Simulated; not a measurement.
Computed with DFT PBE, scalar-relativistic, plane waves, PAW. Settings: cutoff 420 eV, Γ-centred meshes spaced at most about 0.3 Å⁻¹, and about 0.25 Å⁻¹ or finer for metals (2π included), Gaussian smearing. No spin polarisation.

All energies are static (0 K, no zero-point motion).

Task: Which of these relaxed structures of Bi₃SbO₃ is the lowest in energy?
A. Space group P1 (No. 1), triclinic, a = 7.113 Å, b = 7.200 Å, c = 7.216 Å, α = 94.2°, β = 95.4°, γ = 111.9°. Sb on its first site is surrounded by 3 O at 1.97–2.01 Å; Sb on its second site is surrounded by 3 O at 1.97–1.98 Å; around Bi on its first site lie 1 O at 2.40 Å and 1 O at 2.58 Å; O on its first site is surrounded by 1 Sb at 2.01 Å, 1 Bi at 2.40 Å and 2 Bi at 2.63–2.73 Å; 10 more sites not described.
B. Space group P3m1 (No. 156), trigonal, a = 3.735 Å, c = 12.981 Å. Around Sb lie 3 Bi at 2.96 Å; Bi on its first site is surrounded by 3 O at 2.32 Å and 3 O at 2.68 Å; Bi on its second site has 3 O at 2.35 Å and 3 O at 2.63 Å; around O on its first site lie 3 Bi at 2.32 Å; 3 more sites not described.
C. Space group R3m (No. 160), trigonal, a = 7.686 Å, c = 10.914 Å. Sb has 3 Bi at 3.07 Å; Bi is surrounded by 2 O at 2.18 Å, 1 O at 2.68 Å and 1 Sb at 3.07 Å; O is surrounded by 2 Bi at 2.18 Å.
D. Space group P4mm (No. 99), tetragonal, a = 3.894 Å, c = 9.645 Å. Sb is surrounded by 4 Bi at 3.21 Å, 4 Bi at 3.57 Å, 4 Sb at 3.89 Å and 4 O at 4.03 Å; Bi on its first site is surrounded by 4 O at 2.32 Å, 1 O at 3.56 Å and 4 Sb at 3.57 Å; around Bi on its second site lie 4 O at 2.35 Å and 4 O at 2.93 Å; O on a site of symmetry 2mm is surrounded by 4 Bi at 2.32–2.35 Å, 4 O at 2.75 Å, 2 O at 3.02 Å, 4 O at 3.89 Å and 2 Sb at 4.03 Å; 2 more sites not described.
E. Space group Pm (No. 6), monoclinic, a = 4.281 Å, b = 7.605 Å, c = 9.437 Å, β = 92.5°. Sb has 1 O at 2.04 Å and 2 Bi at 3.03–3.04 Å; Bi on a site of symmetry m has 3 O at 2.22–2.29 Å and 3 O at 2.53–2.60 Å; around Bi on a second site of symmetry m lie 3 O at 2.20–2.28 Å, 2 O at 2.55 Å and 1 O at 2.78 Å; O on a site of symmetry 1 is surrounded by 2 Bi at 2.26–2.29 Å, 2 Bi at 2.49–2.55 Å and 4 O at 2.78–2.91 Å; 6 more sites not described.

Result: E. The next of these, A, lies 11 meV/atom higher. Origin: A and E, each invented, then shaken at random and relaxed again; B, C and D, invented.

For metals, differences of a few meV/atom aren't resolved. Weakly bound directions are ill-defined at this level, which has no dispersion term (P4mm, P3m1), and this can change margins and order among such cells. Spin–orbit coupling, which can matter for Bi and Sb, is left out. Cells relaxed within their symmetry can be saddle points. Some candidate types were left out of the draw beforehand, so a known form may be missing.
